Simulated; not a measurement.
**Structures of BeSnC: which is lowest?**

Plane-wave DFT with scalar-relativistic PAW potentials, cutoff 420 eV, Γ-centred meshes chosen by cell and gap, Gaussian smearing with energies taken to zero width. Every cell was relaxed (cell and atoms) in a run of its own, within the symmetry of its start. Functional: PBE.

Relaxed structures (starts from databases or built by putting these elements on another compound's sites):
A. P4/nmm, 6 atoms in the computed cell, a = 3.608 Å, c = 7.417 Å; sites (symmetry × multiplicity) Be 4mm × 2, Sn 4mm × 2, C -4m2 × 2; start: built
B. P4/mmm, 6 atoms in the computed cell, a = 3.631 Å, c = 3.303 Å; sites (symmetry × multiplicity) Be 4/mmm × 1, Sn 4/mmm × 1, C 4/mmm × 1; start: built

**Question.** Rank them by energy. Could pressure change the order?

**Answer.**
| structure | group | E − E(lowest) (meV/atom) | V (Å³/atom) | gap on mesh (eV) |
| --- | --- | --- | --- | --- |
| B | P4/mmm | 0.0 | 14.52 | 0.00 |
| A | P4/nmm | 377 | 16.09 | 0.00 |

B is lowest, 377 meV/atom under A. The lowest is also the densest of these, so pressure wouldn't bring one of the others in at first order. Other structures may lie lower than all of these, and vibrations aren't counted.

Cost: of two timed runs behind this (PBE cell relaxation; inputs of 6 atoms), the shorter took 76 s of wall time and the longer 2.4 min, on one thread of Arm Neoverse V1 or Arm Neoverse V2. Launch command: `dft run input.yaml --threads 1 --pin off --max-ram 2560MiB --backend cpu --events-out ev --progress --plain --runs-dir out`. The hosts were shared with other jobs. The program was a development build.
